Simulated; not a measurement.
## Relaxing SrSc3

All numbers below come from DFT PBE, scalar-relativistic, plane waves, PAW. Cutoff 420 eV, Γ-centred k mesh, Gaussian smearing, no spin polarisation in the final step.

A relaxed cell is given with its space group left out.

```
CELL_PARAMETERS angstrom
5.57165 0.00000 0.00000
0.00000 5.57165 0.00000
0.00000 0.00000 5.57165
ATOMIC_POSITIONS crystal
Sr 0.00000 0.00000 0.00000
Sc 0.50000 0.00000 0.00000
Sc 0.00000 0.50000 0.00000
Sc 0.00000 0.00000 0.50000
```

The zero of energy is the elements' standard structures at the same level; no fitted shifts are applied.

Task: What space group does it have?

Result: Pm-3m (No. 221). Conventional cell: a = 5.572 Å. Sr is coordinated by 6 Sc at 2.79 Å; Sc is coordinated by 2 Sr at 2.79 Å.

Task: What is its formation energy per atom?

Result: 1.99 eV/atom.

Task: Is it a metal?

Result: Yes, bands cross the Fermi level on the 8×8×8 mesh.

The final run used a 8×8×8 mesh on its 4-atom cell and 0.10 eV smearing. The k mesh leaves about 4 meV/atom of noise in metals. The cell came from a trial start, so SrSc3 may not exist in this structure.

Cost: 3 runs of about 1 core-minutes in all, on Arm Neoverse V1 (shared hosts).